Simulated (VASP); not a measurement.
Mn3B4:

```xyz
14
Lattice="3.0000 0.0000 0.0000 -1.5000 2.5981 0.0000 0.0000 0.0000 16.4000" Properties=species:S:1:pos:R:3 pbc="T T T"
Mn    0.0000    1.7321    4.1000
Mn    0.0000    1.7321    1.0594
Mn    0.0000    1.7321    7.1406
Mn    1.5000    0.8660    9.2594
Mn    1.5000    0.8660   12.3000
Mn    1.5000    0.8660   15.3406
B     0.0000    0.0000    5.6203
B     1.5000    0.8660    5.6203
B     0.0000    0.0000    2.5797
B     1.5000    0.8660    2.5797
B     0.0000    0.0000   10.7797
B     0.0000    1.7321   10.7797
B     0.0000    0.0000   13.8203
B     0.0000    1.7321   13.8203
```

The cell was built by a generator and needn't be a form met in nature.

| Quantity | Value |
| --- | --- |
| Program | VASP 6.6.1 |
| Task | relaxation of cell and atoms |
| Functional | PBE |
| Potentials or basis | VASP PAW PBE potentials, release 64 (Mn_pv, B) |
| Cutoff | 520 eV |
| k mesh | 7 × 7 × 1 |
| Occupations | gaussian, width 0.15 eV |
| Spin | collinear spin, ferromagnetic start |
| Starting moments | [4.0, 4.0, 4.0, 4.0, 4.0, 4.0, 0.0, 0.0, 0.0, 0.0, 0.0, 0.0, 0.0, 0.0] μB |

At the start: pressure -16.8 GPa; volume 9.13 Å³/atom.

Question: Where does the relaxation end?

Answer: Over 9 steps the energy falls by 91.7 meV/atom and the volume is 8.30 Å³/atom (-9.1 %); space group P6_3/mmc (No. 194, to 0.05 Å); moment 9.00 μB per cell.

Step by step:
| step | energy change (eV) | largest force (eV/Å) | pressure (GPa) | volume (Å³) |
| --- | --- | --- | --- | --- |
| 1 | 0.0000 | 1.2162 | -16.82 | 127.83 |
| 2 | -0.7913 | 0.5088 | 14.29 | 110.88 |
| 3 | -0.9455 | 0.5476 | 3.73 | 115.20 |
| 4 | -1.2197 | 0.3118 | 2.05 | 115.35 |
| 5 | -1.2590 | 0.3292 | 1.55 | 115.39 |
| 6 | -1.2632 | 0.2059 | 1.52 | 115.38 |
| 7 | -1.2758 | 0.1340 | -1.29 | 116.76 |
| 8 | -1.2764 | 0.1377 | -0.75 | 116.55 |
| 9 | -1.2831 | 0.0789 | 0.10 | 116.25 |

Final structure:
```
CELL_PARAMETERS angstrom
2.97214 0.00000 0.00000
-1.48607 2.57395 0.00000
0.00000 0.00000 15.19526
ATOMIC_POSITIONS crystal
Mn 0.33333 0.66667 0.25000
Mn 0.33333 0.66667 0.06889
Mn 0.33333 0.66667 0.43111
Mn 0.66667 0.33333 0.56889
Mn 0.66667 0.33333 0.75000
Mn 0.66667 0.33333 0.93111
B 0.00000 0.00000 0.34764
B 0.66667 0.33333 0.34772
B 0.00000 0.00000 0.15236
B 0.66667 0.33333 0.15228
B 0.00000 0.00000 0.65236
B 0.33333 0.66667 0.65228
B 0.00000 0.00000 0.84764
B 0.33333 0.66667 0.84772
```

Caveat: the k mesh is coarse (spacing up to 0.38 Å⁻¹), so the values aren't converged.

Run time: the PBE cell relaxation behind this (14 atoms in its input) took 3.1 min (wall time) on 4 MPI ranks of Intel Xeon Platinum 8488C (Sapphire Rapids). Command: `mpirun -np 4 vasp_std > vasp.out`. The host was shared, so the time is rough.
